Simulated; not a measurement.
# Is this TaTi3Si8 structure stable?

The structure comes from a generated guess, relaxed at this level; another structure or a mixture of phases may lie lower.

These are results of DFT PBE, scalar-relativistic, plane waves, PAW, not measurements. Settings of the last relaxation (12-atom cell): 420 eV, 6×6×8 k points, Gaussian smearing of 0.10 eV, no spin polarisation.

```
CELL_PARAMETERS angstrom
4.14420 -4.29334 0.00000
4.14420 4.29334 0.00000
0.00000 0.00000 4.81741
ATOMIC_POSITIONS crystal
Ti 0.00000 0.00000 0.50000
Ti 0.00000 0.50000 0.75272
Ti 0.50000 0.00000 0.24728
Ta 0.50000 0.50000 0.00000
Si 0.33592 0.33592 0.50000
Si 0.83902 0.83902 0.00000
Si 0.66408 0.66408 0.50000
Si 0.16098 0.16098 0.00000
Si 0.84223 0.33863 0.25461
Si 0.33863 0.84223 0.74539
Si 0.15777 0.66137 0.25461
Si 0.66137 0.15777 0.74539
```

Energies over the elements count from the elements' standard structures at the same level, with no fitted energy shifts.

Question: These tests were run: energy against the elements; random kick, then relaxation without symmetry; phonons on a 1×1×2 q mesh. What do they show?

Answer:

```json
{"test": "energy against the elements", "result": "−0.55 eV/atom"}
{"test": "random kick, then relaxation without symmetry", "result": "returns"}
{"test": "phonons on a 1×1×2 q mesh", "result": "no imaginary mode on the mesh"}
```

It fails none of these tests. Other phases of the system weren't compared here, so this isn't yet thermodynamic stability.

These runs have no spin–orbit coupling, which can matter for Ta. The kick test ran on a coarse mesh. The run for the phonons used a 6×6×8 k mesh and Fermi–Dirac smearing of 0.15 eV.

Wall-clock times, where recorded: PBE single point (2 runs, 12 atoms), 23 s to 1.8 min each; PBE cell relaxation (2 runs, 12 atoms), 2.2 to 6.3 min each; PBE phonon run, 49 min. They ran on 4 threads of Intel Xeon at 2.5 GHz (Skylake/Cascade Lake). Launch command: `dft run input.yaml --threads 4 --pin off --max-ram 8192MiB --backend cpu --events-out ev --progress --plain --runs-dir out`. The times give a sense of scale, and aren't a controlled comparison. The hosts were shared with other jobs. The program was a development build.
